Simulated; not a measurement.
# Au/Be2C/Cd: conductance against the thickness of the layer, part 2 of 6

How fast does the current through Au/Be2C/Cd fall with each added layer? The lower electrode is Au fcc(111), the upper one Cd hcp(0001); the barrier is Be2C fluorite(111) (whole trilayers). In the first transport cell, after relaxation, the nearest pair of electrode and barrier is Au–Be at 2.50 Å, along the normal, at the lower face and Cd–Be at 3.41 Å, at a slant, too long for a bond, at the upper one. A gap without bonds adds to the barrier. All share a net of side 2.942 Å, which strains the lower electrode by +0.0 %, the upper one by -2.9 % and the barrier by -3.9 %, against typed lattice constants near PBE's. The first steps treat the bulk electrodes alone.

PBE DFT, plane waves, PAW files (the session's first sound run).

So far: Starting point; The strained electrode, 3 atoms, electrode Au fcc(111); Layer spacing of the electrode, 2 atoms, electrode Cd hcp(0001).

### 4. Relaxing the interfaces

System of this step: Au/Be2C/Cd. The cell holds 17 atoms: 4 Au, 6 Be, 3 C and 4 Cd. Its edges and angles: a = 2.942 Å, b = 2.942 Å, c = 42.485 Å, α = 90.0°, β = 90.0°, γ = 120.0°. Vacuum lies along c.

The starting distances are typed guesses, too rough for a quantity that is exponential in distance. A short slab in vacuum serves: only the barrier and the layers next to it are taken over, and later cells can add or drop layers in the barrier's middle. The dipole correction removes the field that unlike faces would set up across the vacuum.

Input file input.yaml:

```yaml
crystal:
  lattice:
    - [2.942, 0.0, 0.0]
    - [-1.471, 2.5478467379, 0.0]
    - [0.0, 0.0, 42.4849715973]
  atoms:
    - { symbol: Au, position: [0.0, 0.0, 0.1883018794] }
    - { symbol: Au, position: [0.33333333, 0.66666667, 0.24482841] }
    - { symbol: Au, position: [0.66666667, 0.33333333, 0.3013549405] }
    - { symbol: Au, position: [0.0, 0.0, 0.3578814711] }
    - { symbol: Be, position: [0.0, 0.0, 0.4136659029] }
    - { symbol: C, position: [0.33333333, 0.66666667, 0.4287793782] }
    - { symbol: Be, position: [0.66666667, 0.33333333, 0.4438928535] }
    - { symbol: Be, position: [0.33333333, 0.66666667, 0.474119804] }
    - { symbol: C, position: [0.66666667, 0.33333333, 0.4892332793] }
    - { symbol: Be, position: [0.0, 0.0, 0.5043467546] }
    - { symbol: Be, position: [0.66666667, 0.33333333, 0.5345737052] }
    - { symbol: C, position: [0.0, 0.0, 0.5496871804] }
    - { symbol: Be, position: [0.33333333, 0.66666667, 0.5648006557] }
    - { symbol: Cd, position: [0.66666667, 0.33333333, 0.6063591159] }
    - { symbol: Cd, position: [0.33333333, 0.66666667, 0.6748054508] }
    - { symbol: Cd, position: [0.66666667, 0.33333333, 0.7432517857] }
    - { symbol: Cd, position: [0.33333333, 0.66666667, 0.8116981206] }
kpoints:
  mp_grid: { grid: [12, 12, 1] }
scf:
  occupations: { method: fermi_dirac, width: 0.1 }
  max_iter: 150
hamiltonian:
  xc: pbe
efield:
  axis: 3
  dipole_correction: true
relax:
  f_tol: 0.04
  max_steps: 60
output:
  forces: true
```

Run with:

```console
$ dft run input.yaml --threads 4 --pin off --max-ram 10240MiB --backend cpu --events-out ev --progress --plain --runs-dir out
```

Numbers of over 12 decimals in the logs are rounded to 6 here.

Log:

```text
[...]
Crystal: 17 atoms, lattice volume = 318.457 Å³
Basis set: ecut = 420 eV, 6129 PW (Γ), exchange–correlation on 40×40×576 points (8 copies of the dense FFT grid, shifted against one another)
Bands: 108, of which v1, the nominal top of the filled ones, is band 90 counted from 1 (89 counted from 0)
Symmetry: 6 space group operations
[...]
k-points: 19 of 144 (time reversal used)
[...]
SCF iter   1: F=—  HF=-86923.858783 eV  |F-HF|=—  |Δ(HF+E_count)|=         —  Δρ=4.04e-3  dr2=2.90e0  ethr=1.77e-3  p=0.044 e·Å  D=2.49e-2 V/Å  ΔV_dip=-1.06 eV  dr2_dipole=1.77e0  V_vac-E_F(+/−)=3.84/4.90 eV  ⟨swp⟩=9.9  Hψ=10432  notcnv=0  defer=77
efield: sawtooth ramp at fractional position 0.9500 (placed from the atoms, in the widest stretch of the axis that holds none; the zero of the levels goes with the place), width 0.1000; the density the first Hamiltonian is built on has a dipole p = 0.044 e·Å; the dipole correction subtracts the counter field D = 2.49e-2 V/Å, which shifts the + side's vacuum level by -1.06 eV against the − side's; the planar-averaged density in the ramp window peaks in size at 1.3e-4 e/Å³
[...]
SCF iter   2: F=—  HF=-86923.804647 eV  |F-HF|=—  |Δ(HF+E_count)|=   5.41e-2  Δρ=1.81e-3  dr2=4.14e-2  ethr=1.61e-3  p=0.053 e·Å  D=3.02e-2 V/Å  ΔV_dip=-1.28 eV  dr2_dipole=4.96e-4  V_vac-E_F(+/−)=3.89/5.17 eV  ⟨swp⟩=1.5  Hψ=2419  notcnv=0  defer=114
[...]
SCF iter   6: F=-86923.800357 eV  HF=-86923.800367 eV  |F-HF|=1.02e-5  |Δ(HF+E_count)|=   2.02e-6  Δρ=2.68e-5  dr2=1.09e-5  ethr=2.22e-8  p=0.054 e·Å  D=3.06e-2 V/Å  ΔV_dip=-1.30 eV  dr2_dipole=1.03e-6  V_vac-E_F(+/−)=3.87/5.17 eV  ⟨swp⟩=4.6  Hψ=6714  notcnv=0
WARN: efield: at this solve's end the planar-averaged density reaches 1.49e-5 e/Å³ inside the ramp window [0.9265, 0.0735] (bound 1e-5 e/Å³), and -1.48e-5 e/Å³ on another of its planes; by the running means of the window's planes the mean density over a ramp is at most 1.10e-5 e/Å³, which is held to the bound (the quickstart, § The vacuum guard, A window that rings); the window's nearer edge stands 4.88 Å from this s [...]
SCF 1 converged in 6 iterations: F = -86923.800357 eV  dr2 = 1.09e-5
[...]
relax step   1: F+E_penalty+E_count = -86923.80035709 eV  Δ(F+E_penalty+E_count) = +0.000e0 eV  max|allowed force component| = 1.968e0 eV/Å  Δτ_max = 0.0000 Å  (6 SCF iters, dr2 threshold 4.00e-5 eV, accepted)
[...]
SCF iter   1: F=—  HF=-86924.252400 eV  |F-HF|=—  |Δ(HF+E_count)|=         —  Δρ=4.86e-3  dr2=4.99e-1  ethr=3.05e-4  p=0.054 e·Å  D=3.06e-2 V/Å  ΔV_dip=-1.30 eV  dr2_dipole=1.60e-1  V_vac-E_F(+/−)=3.87/5.17 eV  ⟨swp⟩=1.1  Hψ=7672  notcnv=0  defer=136
efield: sawtooth ramp at fractional position 0.9500 (handed on by an earlier solve), width 0.1000; the density the first Hamiltonian is built on has a dipole p = 0.054 e·Å; the dipole correction subtracts the counter field D = 3.06e-2 V/Å, which shifts the + side's vacuum level by -1.30 eV against the − side's; the planar-averaged density in the ramp window peaks in size at 1.5e-5 e/Å³
[...]
SCF iter   2: F=—  HF=-86924.231408 eV  |F-HF|=—  |Δ(HF+E_count)|=   2.10e-2  Δρ=3.12e-3  dr2=1.52e-1  ethr=2.77e-4  p=0.055 e·Å  D=3.15e-2 V/Å  ΔV_dip=-1.34 eV  dr2_dipole=2.39e-3  V_vac-E_F(+/−)=3.83/5.17 eV  ⟨swp⟩=2.2  Hψ=3198  notcnv=0  defer=136
[...]
SCF iter   6: F=-86924.210418 eV  HF=-86924.210427 eV  |F-HF|=9.11e-6  |Δ(HF+E_count)|=   9.69e-7  Δρ=2.10e-5  dr2=9.54e-6  ethr=5.46e-8  p=0.056 e·Å  D=3.18e-2 V/Å  ΔV_dip=-1.35 eV  dr2_dipole=6.63e-7  V_vac-E_F(+/−)=3.83/5.18 eV  ⟨swp⟩=4.0  Hψ=6530  notcnv=0
[...]
SCF 2 converged in 6 iterations: F = -86924.210418 eV  dr2 = 9.54e-6
[...]
relax step   2: F+E_penalty+E_count = -86924.21041774 eV  Δ(F+E_penalty+E_count) = -4.101e-1 eV  max|allowed force component| = 8.452e-1 eV/Å  Δτ_max = 0.1973 Å  (6 SCF iters, dr2 threshold 1.00e-4 eV, accepted)
[...]
SCF iter   6: F=-86924.403053 eV  HF=-86924.403066 eV  |F-HF|=1.37e-5  |Δ(HF+E_count)|=   1.92e-6  Δρ=2.79e-5  dr2=1.37e-5  ethr=2.48e-8  p=0.056 e·Å  D=3.21e-2 V/Å  ΔV_dip=-1.36 eV  dr2_dipole=1.74e-6  V_vac-E_F(+/−)=3.80/5.17 eV  ⟨swp⟩=3.1  Hψ=7610  notcnv=0
[...]
SCF 3 converged in 6 iterations: F = -86924.403053 eV  dr2 = 1.37e-5
relax step   3: F+E_penalty+E_count = -86924.40305267 eV  Δ(F+E_penalty+E_count) = -1.926e-1 eV  max|allowed force component| = 2.477e-1 eV/Å  Δτ_max = 0.1935 Å  (6 SCF iters, dr2 threshold 4.47e-5 eV, accepted)
[...]
relax step   4: F+E_penalty+E_count = -86924.49168884 eV  Δ(F+E_penalty+E_count) = -8.864e-2 eV  max|allowed force component| = 1.812e-1 eV/Å  Δτ_max = 0.1945 Å  (7 SCF iters, dr2 threshold 5.27e-6 eV, accepted)
[...]
relax step   5: F+E_penalty+E_count = -86924.54317384 eV  Δ(F+E_penalty+E_count) = -5.149e-2 eV  max|allowed force component| = 9.841e-2 eV/Å  Δτ_max = 0.2000 Å  (7 SCF iters, dr2 threshold 2.82e-6 eV, accepted)
[...]
relax step   6: F+E_penalty+E_count = -86924.57516224 eV  Δ(F+E_penalty+E_count) = -3.199e-2 eV  max|allowed force component| = 4.175e-2 eV/Å  Δτ_max = 0.1976 Å  (7 SCF iters, dr2 threshold 2.86e-6 eV, accepted)
[...]
relax step   7: F+E_penalty+E_count = -86924.59189047 eV  Δ(F+E_penalty+E_count) = -1.673e-2 eV  max|allowed force component| = 7.470e-2 eV/Å  Δτ_max = 0.1978 Å  (9 SCF iters, accepted)
SCF iter   1: F=—  HF=-86924.604910 eV  |F-HF|=—  |Δ(HF+E_count)|=         —  Δρ=3.36e-3  dr2=5.67e-2  ethr=2.93e-4  p=0.057 e·Å  D=3.24e-2 V/Å  ΔV_dip=-1.37 eV  dr2_dipole=1.21e-3  V_vac-E_F(+/−)=3.81/5.19 eV  ⟨swp⟩=5.3  Hψ=5625  notcnv=0  defer=127
efield: sawtooth ramp at fractional position 0.9570 (placed anew in the vacuum of the place that an earlier solve handed on: the zero of the levels moves with the ramp), width 0.1000; the density the first Hamiltonian is built on has a dipole p = 0.057 e·Å; the dipole correction subtracts the counter field D = 3.24e-2 V/Å, which shifts the + side's vacuum level by -1.37 eV against the − side's; the planar-averaged density in the ramp window peaks in size at 6.1e-5 e/Å³
[...]
SCF iter   2: F=—  HF=-86924.604485 eV  |F-HF|=—  |Δ(HF+E_count)|=   4.25e-4  Δρ=2.19e-3  dr2=4.53e-2  ethr=3.15e-5  p=0.056 e·Å  D=3.19e-2 V/Å  ΔV_dip=-1.36 eV  dr2_dipole=1.68e-3  V_vac-E_F(+/−)=3.79/5.14 eV  ⟨swp⟩=2.1  Hψ=3555  notcnv=0  defer=122
[...]
SCF iter   8: F=-86924.595406 eV  HF=-86924.595406 eV  |F-HF|=2.07e-8  |Δ(HF+E_count)|=   4.78e-8  Δρ=1.62e-6  dr2=2.95e-8  ethr=5.56e-11  p=0.057 e·Å  D=3.24e-2 V/Å  ΔV_dip=-1.38 eV  dr2_dipole=8.37e-9  V_vac-E_F(+/−)=3.80/5.18 eV  ⟨swp⟩=5.0  Hψ=7591  notcnv=0
[...]
SCF 8 converged in 8 iterations: F = -86924.595406 eV  dr2 = 2.95e-8
relax step   8: F+E_penalty+E_count = -86924.59540577 eV  Δ(F+E_penalty+E_count) = -3.515e-3 eV  max|allowed force component| = 2.350e-2 eV/Å  Δτ_max = 0.1211 Å  (8 SCF iters, accepted)
SCF converged after 8 iterations
Free energy (F): -86924.595406 eV
[...]
Internal energy: -86924.484296 eV  (E = F + TS)
E sigma→0 (E₀):  -86924.539851 eV
Entropy (-TS):   -0.111110 eV (-6.536 meV/atom)
Fermi energy:    8.616222 eV
Dipole field:    D = 0.032517 V/Å  (p = 0.057227 e·Å, saw-weighted, corrected)
Work function:   Φ+ = 3.8031 eV   Φ− = 5.1851 eV
Levels:          The Fermi level and band energies are counted from a zero that moves with the ramp; work functions are not
Vacuum region:   at the solve's end the planar-averaged density reaches 6.06e-5 e/Å³ inside the ramp window [0.9335, 0.0805] (bound 1e-5 e/Å³), and -1.02e-5 e/Å³ on another of its planes; by the running means of the window's planes the mean density over a ramp is at most 5.56e-5 e/Å³, which is held to the bound (the quickstart, § The vacuum guard, A window that rings)
[...]
--- Forces (eV/Å), atoms counted from 1 ---
  atom   1  Au     0.00000000    -0.00000000     0.00225277
  atom   2  Au     0.00000000     0.00000000    -0.00115107
  atom   3  Au     0.00000000     0.00000000     0.00094201
  atom   4  Au     0.00000000     0.00000000    -0.00256430
  atom   5  Be    -0.00000000    -0.00000000     0.00724321
  atom   6  C      0.00000000    -0.00000000    -0.00383614
  atom   7  Be     0.00000000    -0.00000000    -0.00216343
  atom   8  Be     0.00000000     0.00000000     0.00863155
  atom   9  C     -0.00000000    -0.00000000    -0.02149576
  atom  10  Be     0.00000000    -0.00000000     0.00598441
  atom  11  Be     0.00000000     0.00000000     0.01085192
  atom  12  C      0.00000000     0.00000000    -0.02350556
  atom  13  Be     0.00000000    -0.00000000     0.00752253
  atom  14  Cd     0.00000000     0.00000000     0.01053317
  atom  15  Cd     0.00000000    -0.00000000     0.00190894
  atom  16  Cd     0.00000000     0.00000000    -0.00101319
  atom  17  Cd     0.00000000    -0.00000000    -0.00026284
  max |Σ_I F_I| component: 1.22e-4 eV/Å
--- Relaxed structure (8 steps of the walk, 8 accepted, 0 SCFs on fresh bases) ---
  F+E_penalty+E_count = -86924.59540577 eV   max|allowed force component| = 2.350e-2 eV/Å
  atoms:
    - { symbol: Au, position: [-2.0963696978304913e-17, 0, 0.178495] }
    - { symbol: Au, position: [0.333333, 0.666667, 0.235530] }
    - { symbol: Au, position: [0.666667, 0.333333, 0.291393] }
    - { symbol: Au, position: [-1.773714601914923e-17, 0, 0.349584] }
    - { symbol: Be, position: [-1.1172103792579767e-17, 0, 0.408440] }
    - { symbol: C, position: [0.333333, 0.666667, 0.424354] }
    - { symbol: Be, position: [0.666667, 0.333333, 0.437443] }
    - { symbol: Be, position: [0.333333, 0.666667, 0.468638] }
    - { symbol: C, position: [0.666667, 0.333333, 0.484123] }
    - { symbol: Be, position: [-1.2807476491678396e-17, 0, 0.498355] }
    - { symbol: Be, position: [0.666667, 0.333333, 0.529381] }
    - { symbol: C, position: [-1.2094116330942667e-17, 0, 0.544030] }
    - { symbol: Be, position: [0.333333, 0.666667, 0.556963] }
    - { symbol: Cd, position: [0.666667, 0.333333, 0.626555] }
    - { symbol: Cd, position: [0.333333, 0.666667, 0.696305] }
    - { symbol: Cd, position: [0.666667, 0.333333, 0.766508] }
    - { symbol: Cd, position: [0.333333, 0.666667, 0.835483] }
```

It took 2 min on 4 threads of Arm Neoverse V1, shared host; peak memory 1.3 GiB.

Relaxation path:

```csv
step,energy less that of the first step (eV),largest force component (eV/Å)
1,0.0000,1.9676
2,-0.4101,0.8452
3,-0.6027,0.2477
4,-0.6913,0.1812
5,-0.7428,0.0984
6,-0.7748,0.0418
7,-0.7915,0.0747
8,-0.7950,0.0235
```

The run keeps the 6 symmetry operations that it works with, so distortions that break them were not tested.

The atoms that moved most (Å):

```
atom     dx     dy      dz  length
Cd17  0.000  0.000   1.011   1.011
Cd16  0.000  0.000   0.988   0.988
Cd15  0.000  0.000   0.913   0.913
Cd14  0.000  0.000   0.858   0.858
 Au3  0.000  0.000  -0.423   0.423
 Au1  0.000  0.000  -0.417   0.417
 Au2  0.000  0.000  -0.395   0.395
 Au4  0.000  0.000  -0.353   0.353
```

This step gave:

```
free energy  : -86924.5954 eV
Fermi energy : 8.616 eV
```

The largest force component on a free atom ends at 0.023 eV/Å. At one or more of this run's solves the program warned of density in the dipole ramp over its bound, where dipole, forces and levels can be off.

[end of part 2 of 6]

[Logs are printed without paths, hosts, clocks, repeated set-up lines and the standing remarks that a program may print on its own settings, such as how far it seeks lower states.]

[Hosts, paths, dates, database ids (printed as entryN), source tags and the programs' standing remarks are cut or masked in the printed files.]
